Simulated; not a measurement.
**Charge transition levels of an Sb vacancy in zincblende GaSb**

Supercell of 63 atoms (a = 12.227 Å, b = 12.227 Å, c = 12.227 Å, α = 90.00°, β = 90.00°, γ = 90.00°), the single k point (¼, ¼, ¼) without its symmetry partners, the program with PAW and plane waves, without spin–orbit coupling. Each charge state was relaxed with PBEsol; where several starts ran, each row takes the lowest. The valence top and gap of the host come from its small cell on a dense mesh, with the band extrema sought between the mesh points, lined up by the mean potential. Energies hold the monopole and alignment terms (assumed dielectric constant 15.7) and put the Fermi level at the host's valence top.

PBEsol (host gap 0.00 eV):

```
charge  energy less that of q = +3 (eV)  moment (μB)  nearest atoms to the placed atom or the middle of the vacant sites (Å)
   +3*                            0.000  0 (no spin)                                      Ga 2.10, Ga 2.10, Ga 3.12, Ga 3.20
    +1                           -1.313  0 (no spin)                                      Ga 2.37, Ga 2.39, Ga 2.40, Ga 3.18
    0*                           -1.370          1.0                                      Ga 2.21, Ga 2.28, Ga 2.30, Ga 2.30
    −1                           -1.758  0 (no spin)                                      Ga 1.74, Ga 2.11, Ga 2.12, Ga 2.15
    −2                           -1.501          1.0                                      Ga 1.71, Ga 1.97, Ga 1.99, Ga 2.07
```

Where do the PBEsol transition levels lie? A level (q/q′) is [E(q′) − E(q)]/(q − q′).

Among the charges computed, from the valence top: (+3/+1) at -0.66 eV (with a starred state), below the gap, across charges that are missing here (it is a level only if those are never the lowest); (+1/−1) at -0.22 eV, below the gap; (−1/−2) at 0.26 eV, above the gap.

* the charge sits partly or wholly in a band of the host, so this cell can't place a level with this state, and a match or miss with it says little.

A level within a few tenths of an eV of an edge may be shallow, or near the edge only because that functional's gap is too small. A cell of this size at one k point can't place a shallow carrier.

Each state relaxed from few starts and may have missed a lower structure; the structure can change with the charge, also beyond the atoms listed.

PBEsol closes or nearly closes the host's gap, so its charge states and levels have no sound basis.

The alignment term reaches 0.80 eV here, and the levels are uncertain by a good part of that.

Spin–orbit coupling would shift the host's band edges by tenths of an eV or more.

By PBEsol the host's top filled band at this k point lies 0.25 eV below the valence top and its lowest empty band 0.45 eV above the conduction edge. A charge in those bands shifts the levels by as much, and the point-charge term doesn't apply to it.

A level outside the gap means that one of its two charge states isn't stable for a Fermi level in the gap, in this cell.

The clearest trend is structural. From +1 through −1 to −2, the Ga neighbours draw in towards the vacant site, with the shortest distance falling from 2.37 to 1.74 and then 1.71 Å. Removing Sb leaves Ga dangling orbitals that combine into a symmetric state and a higher, threefold set. Added electrons probably enter combinations from this set that distortion makes Ga–Ga bonding, so the relaxation repays part of the cost of charging.

The direct passage from +1 to −1 resembles negative-U behaviour, in which such relaxation outweighs electron repulsion, but the neutral state is too poorly defined here to establish it. Nor do the levels show whether the vacancy is a donor or an acceptor. GaSb is in reality a direct-gap semiconductor; the vanishing gap probably reflects the semilocal functional placing the s-like conduction edge too low relative to the Sb p-like valence top. The strong inward motion also leaves open whether a Ga neighbour could move fully into the vacant site, forming a Ga antisite beside a Ga vacancy.

Wall times, where recorded: PBEsol single point (4 runs, 2 to 64 atoms), 1.9 to 18 s each on 2 to 8 threads, plus one NVIDIA GB300 GPU for 2 of the runs; PBEsol relaxation (5 runs, 63 atoms), 13 to 33 s each on one NVIDIA GB300 or H100 GPU, with 4 to 10 threads. They ran on 2 to 10 threads of AMD EPYC 7R13 or Arm Neoverse V2 (where recorded), plus one NVIDIA GB300 or H100 GPU for 7 of the runs. Launch command of the longest: `dft run in.yaml --threads 8 --pin off --max-ram 118750MiB --runs-dir r --events-out ev --progress --plain --backend cuda --devices 0,`. This isn't a like-for-like benchmark. Some machines were shared, so the times are rough. The program was a development build.
